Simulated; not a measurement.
The calculation used DFT PBE, scalar-relativistic, plane waves, PAW. Settings: cutoff 420 eV, Γ-centred meshes spaced at most about 0.3 Å⁻¹, and about 0.25 Å⁻¹ or finer for metals (2π included), Gaussian smearing. No spin polarisation.

These are static total energies at zero pressure.

Two relaxed structures of BC5:

1.

```
CELL_PARAMETERS angstrom
3.61035 0.00000 0.00000
-1.80518 3.12666 0.00000
0.00000 0.00000 5.02978
ATOMIC_POSITIONS crystal
B 0.00000 0.00000 0.00000
C 0.32475 0.00000 0.50000
C 0.00000 0.32475 0.50000
C 0.67525 0.67525 0.50000
C 0.00000 0.00000 0.70395
C 0.00000 0.00000 0.29605
```

2.

```
CELL_PARAMETERS angstrom
2.61110 0.00000 0.00000
-1.30555 2.26128 0.00000
0.00000 0.00000 10.01320
ATOMIC_POSITIONS crystal
B 0.00000 0.00000 0.00000
C 0.66667 0.33333 0.93089
C 0.00000 0.00000 0.58045
C 0.66667 0.33333 0.50000
C 0.00000 0.00000 0.41955
C 0.66667 0.33333 0.06911
```

Question: Which form is favoured at zero pressure, and by what margin per atom?

Answer: Cell 1 is lower, by 156 meV/atom. Cell 1 has space group P-62m (No. 189), 9.5 Å³/atom and no gap on its mesh; cell 2 has space group P-6m2 (No. 187), 9.9 Å³/atom and no gap. Counting C atoms around B (those within 1.25 times the shortest such distance or 1.15 times the sum of covalent radii), cell 1 has B 2 and cell 2 has B 6. Cell 1 holds C–C units of three or more atoms (shortest 1.56 Å); cell 2 holds C–C nets (shortest 1.38 Å). Even the lower one lies +1.98 eV/atom against the reference forms of the elements (uncorrected), so neither is stable at this level. Both come from invented guesses. The lowest form computed isn't among them: it has space group Cmmm (No. 65), 12.1 Å³/atom and lies 0.38 eV/atom below the best shown.

No dispersion correction is applied, so the spacing and binding between layers, chains or molecules are poorly described (P-62m, P-6m2), and this can change margins and order among such cells. In P-62m, P-6m2 an odd number of electrons in the primitive cell allows no gap without spin; a larger cell or a magnetic state could open one. Cells relaxed within their symmetry can be saddle points. Some types were kept out of the candidates beforehand, so the set may lack a known form.
